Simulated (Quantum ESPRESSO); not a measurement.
# CrN (Pm-3m) in Quantum ESPRESSO: phonons with RPBE

Aim: the phonons of CrN with RPBE.

Everything below comes from runs of Quantum ESPRESSO 7.5. Logs are shortened: lines on timing, memory, paths and dates and some standing lists are left out, and cuts for length are marked.

**1. The structure**

It takes space group Pm-3m (No. 221, cubic). Conventional cell: a = 2.509 Å, b = 2.509 Å, c = 2.509 Å, α = 90.00°, β = 90.00°, γ = 90.00°. Around Cr (site symmetry m-3m) lie 8 N at 2.17 Å. Around N (site symmetry m-3m) lie 8 Cr at 2.17 Å.

The cell was built by a generator and needn't be a form met in nature.

**2. Phonons, RPBE, collinear spin, ferromagnetic start**

Input file pw.in:

```
&CONTROL
  calculation = 'scf'
  prefix = 'pwscf'
  outdir = './tmp'
  pseudo_dir = './pseudo'
  tprnfor = .true.
  tstress = .true.
  disk_io = 'low'
/
&SYSTEM
  ibrav = 0
  nat = 2
  ntyp = 2
  ecutwfc = 70
  nbnd = 19
  input_dft = 'rpbe'
  occupations = 'smearing'
  smearing = 'mv'
  degauss = 0.01469973
  nspin = 2
  starting_magnetization(1) = 0.2143
  starting_magnetization(2) = 0
/
&ELECTRONS
  conv_thr = 4d-10
  electron_maxstep = 120
  mixing_beta = 0.3
/
ATOMIC_SPECIES
Cr    51.9961 Cr_ONCV_PBE-1.2.upf
N     14.0070 N_ONCV_PBE-1.2.upf
CELL_PARAMETERS angstrom
   2.5086900000    0.0000000000    0.0000000000
   0.0000000000    2.5086900000    0.0000000000
   0.0000000000    0.0000000000    2.5086900000
ATOMIC_POSITIONS crystal
Cr     0.5000000000    0.5000000000    0.5000000000
N      0.0000000000    0.0000000000    0.0000000000
K_POINTS automatic
9 9 9 0 0 0
```

Input file scf2.in:

```
&CONTROL
  calculation = 'scf'
  prefix = 'pwscf'
  outdir = './tmp'
  pseudo_dir = './pseudo'
  tprnfor = .true.
  tstress = .true.
  disk_io = 'low'
/
&SYSTEM
  ibrav = 0
  nat = 2
  ntyp = 2
  ecutwfc = 70
  nbnd = 19
  input_dft = 'rpbe'
  occupations = 'smearing'
  smearing = 'mv'
  degauss = 0.01469973
  nspin = 2
  starting_magnetization(1) = 0.2143
  starting_magnetization(2) = 0
/
&ELECTRONS
  conv_thr = 1d-13
  electron_maxstep = 120
  mixing_beta = 0.3
  startingpot = 'file'
  startingwfc = 'file'
/
ATOMIC_SPECIES
Cr    51.9961 Cr_ONCV_PBE-1.2.upf
N     14.0070 N_ONCV_PBE-1.2.upf
CELL_PARAMETERS angstrom
   2.5086900000    0.0000000000    0.0000000000
   0.0000000000    2.5086900000    0.0000000000
   0.0000000000    0.0000000000    2.5086900000
ATOMIC_POSITIONS crystal
Cr     0.5000000000    0.5000000000    0.5000000000
N      0.0000000000    0.0000000000    0.0000000000
K_POINTS automatic
9 9 9 0 0 0
```

Input file ph.in:

```
phonons of CrN
&INPUTPH
  prefix = 'pwscf'
  outdir = './tmp'
  tr2_ph = 1d-16
  fildyn = 'dyn'
  niter_ph = 60
  alpha_mix(1) = 0.4
/
0.0000000000 0.0000000000 0.0000000000
```

Input file dynmat.in:

```
&INPUT
  fildyn = 'dyn'
  asr = 'crystal'
  filout = 'dynmat.disp'
  fileig = 'dynmat.eig'
/
```

Input file relax_v0.99.in:

```
&CONTROL
  calculation = 'relax'
  prefix = 'pwscf'
  outdir = './tmp'
  pseudo_dir = './pseudo'
  tprnfor = .true.
  tstress = .true.
  disk_io = 'low'
  nstep = 30
  forc_conv_thr = 0.0001
  etot_conv_thr = 1d-06
/
&SYSTEM
  ibrav = 0
  nat = 2
  ntyp = 2
  ecutwfc = 70
  nbnd = 19
  input_dft = 'rpbe'
  occupations = 'smearing'
  smearing = 'mv'
  degauss = 0.01469973
  nspin = 2
  starting_magnetization(1) = 0.2143
  starting_magnetization(2) = 0
/
&ELECTRONS
  conv_thr = 1d-13
  electron_maxstep = 120
  mixing_beta = 0.3
/
&IONS
  ion_dynamics = 'bfgs'
/
ATOMIC_SPECIES
Cr    51.9961 Cr_ONCV_PBE-1.2.upf
N     14.0070 N_ONCV_PBE-1.2.upf
CELL_PARAMETERS angstrom
   2.5002996698    0.0000000000    0.0000000000
   0.0000000000    2.5002996698    0.0000000000
   0.0000000000    0.0000000000    2.5002996698
ATOMIC_POSITIONS crystal
Cr     0.5000000000    0.5000000000    0.5000000000
N      0.0000000000    0.0000000000    0.0000000000
K_POINTS automatic
9 9 9 0 0 0
```

Input file ph_v0.99.in:

```
phonons at 0.99 of the volume
&INPUTPH
  prefix = 'pwscf'
  outdir = './tmp'
  tr2_ph = 1d-16
  fildyn = 'dyn_v0.99'
  niter_ph = 60
  alpha_mix(1) = 0.4
/
0.0000000000 0.0000000000 0.0000000000
```

Input file relax_v1.01.in:

```
&CONTROL
  calculation = 'relax'
  prefix = 'pwscf'
  outdir = './tmp'
  pseudo_dir = './pseudo'
  tprnfor = .true.
  tstress = .true.
  disk_io = 'low'
  nstep = 30
  forc_conv_thr = 0.0001
  etot_conv_thr = 1d-06
/
&SYSTEM
  ibrav = 0
  nat = 2
  ntyp = 2
  ecutwfc = 70
  nbnd = 19
  input_dft = 'rpbe'
  occupations = 'smearing'
  smearing = 'mv'
  degauss = 0.01469973
  nspin = 2
  starting_magnetization(1) = 0.2143
  starting_magnetization(2) = 0
/
&ELECTRONS
  conv_thr = 1d-13
  electron_maxstep = 120
  mixing_beta = 0.3
/
&IONS
  ion_dynamics = 'bfgs'
/
ATOMIC_SPECIES
Cr    51.9961 Cr_ONCV_PBE-1.2.upf
N     14.0070 N_ONCV_PBE-1.2.upf
CELL_PARAMETERS angstrom
   2.5170245795    0.0000000000    0.0000000000
   0.0000000000    2.5170245795    0.0000000000
   0.0000000000    0.0000000000    2.5170245795
ATOMIC_POSITIONS crystal
Cr     0.5000000000    0.5000000000    0.5000000000
N      0.0000000000    0.0000000000    0.0000000000
K_POINTS automatic
9 9 9 0 0 0
```

Input file ph_v1.01.in:

```
phonons at 1.01 of the volume
&INPUTPH
  prefix = 'pwscf'
  outdir = './tmp'
  tr2_ph = 1d-16
  fildyn = 'dyn_v1.01'
  niter_ph = 60
  alpha_mix(1) = 0.4
/
0.0000000000 0.0000000000 0.0000000000
```

Potentials or basis: SG15 PBE 1.2.

Launch:

```sh
> OMP_NUM_THREADS=1 pw.x -in pw.in > pw.out
> OMP_NUM_THREADS=1 pw.x -in scf2.in > scf2.out
> OMP_NUM_THREADS=1 ph.x -in ph.in > ph.out
> OMP_NUM_THREADS=1 dynmat.x -in dynmat.in > dynmat.out
> OMP_NUM_THREADS=1 pw.x -in relax_v0.99.in > relax_v0.99.out
> OMP_NUM_THREADS=1 ph.x -in ph_v0.99.in > ph_v0.99.out
> OMP_NUM_THREADS=1 pw.x -in relax_v1.01.in > relax_v1.01.out
> OMP_NUM_THREADS=1 ph.x -in ph_v1.01.in > ph_v1.01.out
```

pw.out:

```text
This program is part of the open-source Quantum ESPRESSO suite
     for quantum simulation of materials; please cite
         "P. Giannozzi et al., J. Phys.:Condens. Matter 21 395502 (2009);
         "P. Giannozzi et al., J. Phys.:Condens. Matter 29 465901 (2017);
         "P. Giannozzi et al., J. Chem. Phys. 152 154105 (2020);
     in publications or presentations arising from this work. More details at

     IMPORTANT: XC functional enforced from input :
     Exchange-correlation= RPBE
                           (   1   4  44   4   0   0   0)
     Any further DFT definition will be discarded
     Please, verify this is what you really want

     Message from routine setup:
     using ibrav=0 with symmetry is DISCOURAGED, use correct ibrav instead

     G-vector sticks info
     --------------------
     sticks:   dense  smooth     PW     G-vecs:    dense   smooth      PW
     Sum         497     497    161                 8385     8385    1503

     Using Slab Decomposition

     bravais-lattice index     =            0
     lattice parameter (alat)  =       4.7407  a.u.
     unit-cell volume          =     106.5461 (a.u.)^3
     number of atoms/cell      =            2
     number of atomic types    =            2
     number of electrons       =        19.00
     number of Kohn-Sham states=           19
     kinetic-energy cutoff     =      70.0000  Ry
     charge density cutoff     =     280.0000  Ry
     scf convergence threshold =      4.0E-10
     mixing beta               =       0.3000
     number of iterations used =            8  plain     mixing
     Exchange-correlation= RPBE
                           (   1   4  44   4   0   0   0)

     celldm(1)=   4.740737  celldm(2)=   0.000000  celldm(3)=   0.000000
     celldm(4)=   0.000000  celldm(5)=   0.000000  celldm(6)=   0.000000

     crystal axes: (cart. coord. in units of alat)
               a(1) = (   1.000000   0.000000   0.000000 )
               a(2) = (   0.000000   1.000000   0.000000 )
               a(3) = (   0.000000   0.000000   1.000000 )

     reciprocal axes: (cart. coord. in units 2 pi/alat)
               b(1) = (  1.000000  0.000000  0.000000 )
               b(2) = (  0.000000  1.000000  0.000000 )
               b(3) = (  0.000000  0.000000  1.000000 )

     PseudoPot. # 1 for Cr read from file:
     Cr_ONCV_PBE-1.2.upf
     Pseudo is Norm-conserving, Zval = 14.0
     Generated using ONCVPSP code by D. R. Hamann
     Using radial grid of  602 points,  6 beta functions with:
                l(1) =   0
                l(2) =   0
                l(3) =   1
                l(4) =   1
                l(5) =   2
                l(6) =   2

     PseudoPot. # 2 for N  read from file:
     N_ONCV_PBE-1.2.upf
     Pseudo is Norm-conserving, Zval =  5.0
     Generated using ONCVPSP code by D. R. Hamann
     Using radial grid of  602 points,  4 beta functions with:
                l(1) =   0
                l(2) =   0
                l(3) =   1
                l(4) =   1

     atomic species   valence    mass     pseudopotential
     Cr               14.00    51.99610     Cr( 1.00)
     N                 5.00    14.00700     N ( 1.00)

     Starting magnetic structure
     atomic species   magnetization
     Cr              0.214
     N               0.000

     48 Sym. Ops., with inversion, found

   Cartesian axes

     site n.     atom                  positions (alat units)
         1        Cr     tau(   1) = (   0.5000000   0.5000000   0.5000000  )
         2        N      tau(   2) = (   0.0000000   0.0000000   0.0000000  )

     number of k points=    35  Marzari-Vanderbilt smearing, width (Ry)=  0.0147
                       cart. coord. in units 2pi/alat
        k(    1) = (   0.0000000   0.0000000   0.0000000), wk =   0.0013717
        k(    2) = (   0.0000000   0.0000000   0.1111111), wk =   0.0082305
        k(    3) = (   0.0000000   0.0000000   0.2222222), wk =   0.0082305
        k(    4) = (   0.0000000   0.0000000   0.3333333), wk =   0.0082305
        k(    5) = (   0.0000000   0.0000000   0.4444444), wk =   0.0082305
        k(    6) = (   0.0000000   0.1111111   0.1111111), wk =   0.0164609
[... 27 lines left out ...]
        k(   34) = (   0.3333333   0.4444444   0.4444444), wk =   0.0329218
        k(   35) = (   0.4444444   0.4444444   0.4444444), wk =   0.0109739

     Dense  grid:     8385 G-vectors     FFT dimensions: (  25,  25,  25)

     Generating pointlists ...
     new r_m :   0.3572 (alat units)  1.6936 (a.u.) for type    1
     new r_m :   0.3572 (alat units)  1.6936 (a.u.) for type    2

     Initial potential from superposition of free atoms

     starting charge      18.9299, renormalised to      19.0000
     Starting wfcs are random

     Self-consistent Calculation

     iteration #  1     ecut=    70.00 Ry     beta= 0.30
     Davidson diagonalization with overlap
     ethr =  1.00E-02,  avg # of iterations =  8.0

     total energy              =    -187.34432490 Ry
     estimated scf accuracy    <       0.50925293 Ry

     total magnetization       =     1.50 Bohr mag/cell
     absolute magnetization    =     1.73 Bohr mag/cell

     iteration #  2     ecut=    70.00 Ry     beta= 0.30
     Davidson diagonalization with overlap
     ethr =  2.68E-03,  avg # of iterations =  1.2

     total energy              =    -187.44666519 Ry
     estimated scf accuracy    <       0.18739525 Ry

     total magnetization       =     1.51 Bohr mag/cell
     absolute magnetization    =     1.95 Bohr mag/cell
[... 91 lines left out ...]
     iteration # 12     ecut=    70.00 Ry     beta= 0.30
     Davidson diagonalization with overlap
     ethr =  9.38E-10,  avg # of iterations =  1.2

     total energy              =    -187.49681512 Ry
     estimated scf accuracy    <          4.8E-10 Ry

     total magnetization       =     1.01 Bohr mag/cell
     absolute magnetization    =     1.39 Bohr mag/cell

     iteration # 13     ecut=    70.00 Ry     beta= 0.30
     Davidson diagonalization with overlap
     ethr =  2.52E-12,  avg # of iterations =  2.3

     Magnetic moment per site  (integrated on atomic sphere of radius R)
     atom   1 (R=0.357)  charge= 11.5016  magn=  1.0637
     atom   2 (R=0.357)  charge=  4.7609  magn= -0.1849

     End of self-consistent calculation

 ------ SPIN UP ------------

          k = 0.0000 0.0000 0.0000 (  1021 PWs)   bands (ev):

   -52.5024 -23.6996 -23.6996 -23.6996   2.1413  16.3854  16.3854  19.1001
    19.1001  19.1001  20.5058  20.5058  20.5058  27.6922  37.2211  37.2211
    45.7560  45.7560  45.7560

          k = 0.0000 0.0000 0.1111 (  1037 PWs)   bands (ev):

   -52.4933 -23.7703 -23.6931 -23.6931   2.3691  15.9547  16.4694  18.4923
    18.4923  19.0457  20.5273  21.1615  21.1615  28.2389  36.9896  37.3616
    44.9960  44.9960  45.6843

          k = 0.0000 0.0000 0.2222 (  1053 PWs)   bands (ev):

   -52.4702 -23.9472 -23.6766 -23.6766   3.0073  14.4786  16.6895  17.6188
    17.6188  19.6145  20.5821  22.1786  22.1786  29.3041  36.3647  37.1767
    43.0779  43.0779  46.3376
[... 181 lines left out ...]
          k = 0.3333 0.4444 0.4444 (  1047 PWs)   bands (ev):

   -52.2999 -24.1159 -24.1135 -23.9849   6.7847  12.6581  12.6733  14.2234
    20.4631  21.5354  21.8953  22.7080  23.7236  29.6810  30.9305  31.0738
    44.6656  44.8363  46.2488

          k = 0.4444 0.4444 0.4444 (  1064 PWs)   bands (ev):

   -52.2841 -24.0984 -24.0951 -24.0951   7.5300  12.3103  12.3103  12.8369
    21.7015  21.7015  23.0709  23.7490  23.7490  29.2556  29.4581  29.4581
    43.3460  46.4768  46.4768

 ------ SPIN DOWN ----------

          k = 0.0000 0.0000 0.0000 (  1021 PWs)   bands (ev):

   -51.5820 -22.4905 -22.4905 -22.4905   1.9742  17.1522  17.1522  18.7982
    18.7982  18.7982  22.1333  22.1333  22.1333  27.8536  37.4551  37.4551
    46.1150  46.1150  46.1150

          k = 0.0000 0.0000 0.1111 (  1037 PWs)   bands (ev):

   -51.5728 -22.5640 -22.4838 -22.4838   2.1978  16.3774  17.2418  18.5124
    18.5124  19.1427  22.1569  22.4542  22.4542  28.3764  37.2049  37.5867
    45.3463  45.3463  46.0317

          k = 0.0000 0.0000 0.2222 (  1053 PWs)   bands (ev):

   -51.5495 -22.7476 -22.4669 -22.4669   2.8220  14.5956  17.4776  17.9253
    17.9253  20.1220  22.2173  23.1521  23.1521  29.4231  36.5328  37.3931
    43.4240  43.4240  46.6388
[... 181 lines left out ...]
          k = 0.3333 0.4444 0.4444 (  1047 PWs)   bands (ev):

   -51.3783 -22.9197 -22.9170 -22.7847   6.5347  12.9361  12.9389  14.3787
    21.3469  22.5160  22.9423  23.7125  24.6395  30.1349  31.2887  31.4247
    44.8962  45.3760  46.3848

          k = 0.4444 0.4444 0.4444 (  1064 PWs)   bands (ev):

   -51.3623 -22.9014 -22.8978 -22.8978   7.2149  12.6283  12.6283  13.0719
    22.6591  22.6591  24.0341  24.6980  24.6980  29.6263  29.8409  29.8409
    44.1532  46.5976  46.5976

     the Fermi energy is    20.2620 ev

!    total energy              =    -187.49681512 Ry
     estimated scf accuracy    <          1.9E-10 Ry
     smearing contrib. (-TS)   =       0.00036258 Ry
     internal energy E=F+TS    =    -187.49717770 Ry

     The total energy is F=E-TS. E is the sum of the following terms:
     one-electron contribution =     -39.73962876 Ry
     hartree contribution      =      32.52908870 Ry
     xc contribution           =     -24.33751542 Ry
     ewald contribution        =    -155.94912222 Ry

     total magnetization       =     1.01 Bohr mag/cell
     absolute magnetization    =     1.39 Bohr mag/cell

     convergence has been achieved in  13 iterations

     Forces acting on atoms (cartesian axes, Ry/au):

     atom    1 type  1   force =     0.00000000    0.00000000    0.00000000
     atom    2 type  2   force =     0.00000000    0.00000000    0.00000000

     Total force =     0.000000     Total SCF correction =     0.000000

     Computing stress (Cartesian axis) and pressure

          total   stress  (Ry/bohr**3)                   (kbar)     P=       85.79
   0.00058320   0.00000000   0.00000000           85.79        0.00        0.00
   0.00000000   0.00058320   0.00000000            0.00       85.79        0.00
   0.00000000   0.00000000   0.00058320            0.00        0.00       85.79

=------------------------------------------------------------------------------=
   JOB DONE.
=------------------------------------------------------------------------------=
```

Run time: 7.2 min. Hardware: 1 thread of Arm Neoverse V2, shared host; peak memory 0.05 GiB.

What came out:

| Property | Result |
| --- | --- |
| Free energy | -2551.0241 eV |
| Band gap on the k mesh | none (metal or under the smearing width) |
| Net moment | 1.01 μB per cell |
| Absolute moment | 1.39 μB per cell |
| Site moments | Cr +1.06; N -0.18 μB |
| Valence electrons inside the program's atomic spheres | Cr 11.50; N 4.76 |
| Highest phonon frequency at Γ | 165 cm⁻¹ |

Levels at points of the mesh, in eV from the Fermi level:
Spin up:
| k point | band 7 | band 8 | band 9 | band 10 | band 11 | band 12 | band 13 | band 14 |
| --- | --- | --- | --- | --- | --- | --- | --- | --- |
| (0.00, 0.00, 0.00) | -3.88 | -1.16 | -1.16 | -1.16 | 0.24 | 0.24 | 0.24 | 7.43 |
Spin down:
```csv
k point,band 7,band 8,band 9,band 10,band 11,band 12
"(0.00, 0.00, 0.00)",-3.11,-1.46,-1.46,-1.46,1.87,1.87
```

Phonon frequencies in cm⁻¹ (negative: imaginary):
```csv
q point,frequencies
"(0.000, 0.000, 0.000)",-7 -7 -7 165 165 165
```

Mode Grüneisen parameters of phonons at Γ, in order of frequency: n/a, n/a, n/a, 8.81, 8.81, 8.81

Optical modes at Γ, degenerate ones joined:
| cm⁻¹ | components | symmetry | active in |
| --- | --- | --- | --- |
| 96 | 3 | T1u | IR |

Caveat: the mesh is thin for the phonons of a metal; the potentials were made for another functional, which shifts forces and pressure; the cutoff is too short for stress, so the log's stress isn't used; a cell with one magnetic atom can't hold antiferromagnetic order, which such compounds often take.
